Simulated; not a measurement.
An input:

```yaml
crystal:
  lattice:
    - [2.8787807642, 0.0, 0.0]
    - [0.0, 2.8787807642, 0.0]
    - [0.0, 0.0, 2.8787807642]
  atoms:
    - { symbol: Sc, position: [0.0, 0.0, 0.0] }
hamiltonian:
  xc: pbesol
  pseudopotentials:
    kind: paw
    paw:
      Sc: "pseudopotentials/Sc.paw"
basis:
  ecutwfc: 420
  fft_grid_basis: typed
kpoints:
  mp_grid: { grid: [12, 12, 12], shift: [0, 0, 0] }
magnetization:
  spin_polarized: false
scf:
  occupations: { method: fermi_dirac, width: 0.1 }
  lower_state_search: "off"
output:
  stress: true
```

Terminal output

```
Warning: the record states the generating functional pbe (its physics header spells it `PBE`), which answers neither for hamiltonian.xc's functional nor for the pbesol family's — results may be inconsistent (PPs are generated against a specific XC)
Engine: dft, aarch64-unknown-linux-gnu
Pseudopotentials: kind: paw
Pseudopotential: Sc, paw, valence charge 11, recommended cutoff 420 eV (normal) 
Functional definition: PBEsol
  exchange = pbesol_x
  correlation = pbesol_c
Crystal: 1 atoms, lattice volume = 23.858 Å³
Basis set: ecut = 420 eV, 461 PW (Γ)
Bands: 10, of which v1, the nominal top of the filled ones, is band 6 counted from 1 (5 counted from 0)
Symmetry: 48 space group operations
Space group: Pm-3m (ITA 221), of the structure as read, at distance tolerance 2.9e-5 Å
k-points: 84 of 1728
Non-local potential: Sc, projectors of the file, l = 0: 3, l = 1: 2, l = 2: 3, l = 3: 1
PAW form: soft (Blöchl's): semilocal exchange-correlation on the pseudo side does not see the compensation charge
PAW frozen core: Sc, regenerated for the run's functional, and the local potential with it (the file was generated under x = pbe(κ = 0.804, μ = 0.2195149727645171), c = pbe(β = 0.06672455060314922))
PAW one-centre angular grid: Sc, 590 points (default); XC on 64 Gauss nodes
Initial density: superposition of atomic densities (neutral atoms: chi_scale 0, normalization atom), corrected by the library's trained network
Initial wavefunctions: pseudopotential atomic-orbital guess
Functional: x = pbesol(κ = 0.804, μ = 0.12345679012345678), c = pbesol(β = 0.046)
SCF iter   1: F=—  HF=-2110.639871 eV  |F-HF|=—  |Δ(HF+E_count)|=         —  Δρ=5.00e-3  dr2=4.58e-3  ethr=1.77e-3  ⟨swp⟩=4.3  Hψ=4557  notcnv=0
SCF iter   2: F=—  HF=-2110.639227 eV  |F-HF|=—  |Δ(HF+E_count)|=   6.43e-4  Δρ=3.09e-3  dr2=2.06e-3  ethr=4.17e-5  ⟨swp⟩=1.0  Hψ=1512  notcnv=0
SCF iter   3: F=—  HF=-2110.638867 eV  |F-HF|=—  |Δ(HF+E_count)|=   3.60e-4  Δρ=5.27e-4  dr2=5.43e-5  ethr=1.88e-5  ⟨swp⟩=2.0  Hψ=978  notcnv=0
SCF iter   4: F=—  HF=-2110.638861 eV  |F-HF|=—  |Δ(HF+E_count)|=   6.93e-6  Δρ=1.95e-4  dr2=1.05e-5  ethr=4.94e-7  ⟨swp⟩=2.1  Hψ=1355  notcnv=0
SCF iter   5: F=—  HF=-2110.638858 eV  |F-HF|=—  |Δ(HF+E_count)|=   2.88e-6  Δρ=7.59e-5  dr2=1.55e-6  ethr=9.58e-8  ⟨swp⟩=2.2  Hψ=1015  notcnv=0
SCF iter   6: F=-2110.638857 eV  HF=-2110.638857 eV  |F-HF|=5.53e-8  |Δ(HF+E_count)|=   4.53e-7  Δρ=1.57e-5  dr2=6.79e-8  ethr=9.09e-10  ⟨swp⟩=3.0  Hψ=3066  notcnv=0
SCF 1 converged in 6 iterations: F = -2110.638857 eV  dr2 = 6.79e-8
SCF converged after 6 iterations
Free energy (F): -2110.638857 eV
Harris-Foulkes:  -2110.638857 eV  (|F-HF|=5.53e-8)
Internal energy: -2110.555456 eV  (E = F + TS)
E sigma→0 (E₀):  -2110.597156 eV
Entropy (-TS):   -0.083401 eV (-83.401 meV/atom)
Fermi energy:    9.639037 eV
--- Per-component energies (eV) ---
  E_band       = -164.160328
  E_kinetic    = 261.973392
  E_local      = -862.053907  (includes V_loc(G=0)·N_el)
  E_nonlocal   = 86.608437
  E_hartree    = 297.525321
  E_xc         = -103.139969
  E_vxc        = -128.308366  (∫ρ·V_xc dr)
  E_paw        = -932.972912  (= ΣΔE_a)
  E_vpaw       = -117.422305  (= ΣTr[D̂ρ^β])
  E_aug_tail   = 0.000009  (compensation charges beyond the density's cutoff)
  E_ewald      = -858.624852
  E_core_change = 0.129025  (= ΣΔE_core)
  E_smearing   = -0.083401  (= −TS)
  E_closure    = 0.000000  (closes the sum)
  Σ components = -2110.638857   (vs F -2110.638857, Δ=0.00e0)
--- Stress (GPa, compression-positive) ---
        1.554921      -0.000000       0.000000
        0.000000       1.554921       0.000000
        0.000000       0.000000       1.554921
  P = ⅓ Tr σ = 1.5549 GPa (15.549 kbar)
```

The PBEsol equation of state behind this needed 0.59 s of wall time on 2 threads of Arm Neoverse V2. The host was shared, so the time is rough. The program was a development build.
